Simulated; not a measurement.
Computed with DFT PBE, scalar-relativistic, plane waves, PAW. Settings: cutoff 420 eV, Γ-centred meshes spaced at most about 0.3 Å⁻¹, and about 0.25 Å⁻¹ or finer for metals (2π included), Gaussian smearing. No spin polarisation.

Temperature and zero-point effects are left out.

Compare these two cells of LiBe₄, each relaxed at this level.

A.

```cif
data_structure
_symmetry_space_group_name_H-M 'R-3m:H'
_symmetry_Int_Tables_number 166
_cell_length_a 3.6544
_cell_length_b 3.6544
_cell_length_c 11.2113
_cell_angle_alpha 90.000
_cell_angle_beta 90.000
_cell_angle_gamma 120.000
_cell_volume 129.66
loop_
_atom_site_label
_atom_site_type_symbol
_atom_site_symmetry_multiplicity
_atom_site_Wyckoff_symbol
_atom_site_fract_x
_atom_site_fract_y
_atom_site_fract_z
_atom_site_occupancy
Li1 Li 3 b 0.33333 0.66667 0.16667 1
Be1 Be 6 c 0.66667 0.33333 0.23958 1
Be2 Be 6 c 0.66667 0.33333 0.03451 1
```

B.

```cif
data_structure
_symmetry_space_group_name_H-M 'I4/mmm'
_symmetry_Int_Tables_number 139
_cell_length_a 2.5013
_cell_length_b 2.5013
_cell_length_c 14.4449
_cell_angle_alpha 90.000
_cell_angle_beta 90.000
_cell_angle_gamma 90.000
_cell_volume 90.38
loop_
_atom_site_label
_atom_site_type_symbol
_atom_site_symmetry_multiplicity
_atom_site_Wyckoff_symbol
_atom_site_fract_x
_atom_site_fract_y
_atom_site_fract_z
_atom_site_occupancy
Li1 Li 2 a 0.00000 0.00000 0.00000 1
Be1 Be 4 e 0.00000 0.00000 0.37940 1
Be2 Be 4 e 0.50000 0.50000 0.29385 1
```

Problem. Which would you expect to be lower, and how large is the difference?

Solution. A is lower, by 21 meV/atom. A has Li and Be ordered on bcc sites, space group R-3m (No. 166), 8.6 Å³/atom and no gap on its mesh; B has space group I4/mmm (No. 139), 9.0 Å³/atom and no gap. Counting all near atoms (those within 1.25 times the shortest distance at each site; a plus sign parts nearer from farther groups; a slash parts the counts of unlike sites), A has Li 8+6, Be 8+3/8+6 and B has Li 12+2, Be 4+9/8+5. The denser one is the lower, and pressure would at first widen the difference. Even the lower one lies +0.10 eV/atom against the reference forms of the elements (uncorrected), so neither is stable at this level. In A, around Li lie 8 Be at 2.26 Å and 6 Be at 2.58 Å; around Be on its first site lie 5 Be at 2.10–2.30 Å, 3 Li at 2.26 Å and 6 Be at 2.55–2.67 Å; Be on its second site is surrounded by 7 Be at 2.21–2.30 Å, 1 Li at 2.26 Å, 3 Be at 2.55 Å and 3 Li at 2.58 Å. In B, Li is surrounded by 8 Be at 2.48 Å and 4 Li at 2.50 Å; around Be on its first site lie 4 Be at 2.16 Å, 4 Li at 2.48 Å and 5 Be at 2.50 Å; around Be on its second site lie 8 Be at 2.16–2.18 Å and 5 Be at 2.50 Å. Both come from invented guesses.

For metals, differences of a few meV/atom aren't resolved. Cells relaxed within their symmetry can be saddle points.
